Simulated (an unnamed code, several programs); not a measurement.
TlBr in the rocksalt structure, relaxed with r2SCAN in the unnamed code (plane waves, PAW): space group Fm-3m (No. 225), cubic; a = 6.681 Å in the conventional setting, 37.28 Å³ an atom. Tl is surrounded by 6 Br at 3.34 Å; Br is surrounded by 6 Tl at 3.34 Å. The cell was then scaled with its shape and fractional coordinates held. These are computed values for a spin-unpolarised cell that may be hypothetical; none is a measurement.

```csv
V (Å³/atom),E (meV/atom)
35.047,9.62
37.284,0.00
38.402,1.75
39.521,6.93
```

Q: Pass a cubic E = c₀ + c₁u + c₂u² + c₃u³, with u = V − 37.563 Å³, through these points.

A: c₀ = 0.08, c₁ = +0.725, c₂ = 1.583, c₃ = -0.0847 (meV and Å³).

Q: Where is the minimum, and what bulk modulus follows?

A: dE/du = 0 at u = -0.225, so V₀ = 37.34 Å³. B = V₀ d²E/dV² = 37.34 × (2c₂ + 6c₃u) = 37.34 × 3.280 = 122 meV/Å³, and 1 meV/Å³ is 0.16022 GPa: 20 GPa. A third-order Birch-Murnaghan fit to all five points gives 37.33 Å³ and 19 GPa.

Q: Predict the energy and the pressure at the withheld volume, 36.165 Å³.

A: With u = -1.398: E ≈ 2.39 meV and P = −dE/dV ≈ +0.67 GPa. The run gives 2.36 meV and, from its stress, +0.67 GPa.

Run times: 5 of the runs behind this (r2SCAN single point; inputs of 2 atoms) took 1.4 to 1.8 s of wall time each (median 1.6 s), on 2 threads of Intel Xeon 6975P-C (Granite Rapids). The hosts were shared, and the unnamed code was a development build.
